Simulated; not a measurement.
Theory: DFT PBE, scalar-relativistic, plane waves, PAW. All cells share a 420 eV cutoff and Γ-centred k meshes spaced at most about 0.3 Å⁻¹ (about 0.25 or finer for metals, 2π included). No spin polarisation.

These are static total energies at zero pressure.

Question: Order these relaxed structures of Bi2O by energy, lowest first, with the energy over the lowest of them.
A.

```xyz
3
Lattice="1.7128 0.9889 6.5466 -1.7128 0.9889 6.5466 0.0000 -1.9778 6.5466" Properties=species:S:1:pos:R:3 pbc="T T T"
Bi    0.0000    0.0000    4.8140
Bi    0.0000    0.0000   14.8258
O     0.0000    0.0000    0.0000
```

B.

```xyz
3
Lattice="-2.4046 2.4046 3.3077 2.4046 -2.4046 3.3077 2.4046 2.4046 -3.3077" Properties=species:S:1:pos:R:3 pbc="T T T"
Bi    0.0000    2.4046    0.0000
Bi    2.4046    0.0000    0.0000
O     0.0000    0.0000    0.0000
```

Answer: B (0 meV/atom), A (29 meV/atom). Forms: B I4/mmm; A anti-cadmium chloride type, R-3m. Counting O atoms around Bi (those within 1.25 times the shortest such distance or 1.15 times the sum of covalent radii; the shortest distance is added where it is long for a bond): B has Bi 2; A has Bi 3 from 2.6 Å. Both come from invented guesses. The lowest form computed isn't among them: it has space group P3_221 (No. 154), 29.5 Å³/atom and lies 129 meV/atom below the best shown.

For metals, differences of a few meV/atom aren't resolved. Spin–orbit coupling, which can matter for Bi, is left out. Cells relaxed within their symmetry can be saddle points. Some candidate types were left out of the draw beforehand, so a known form may be missing.
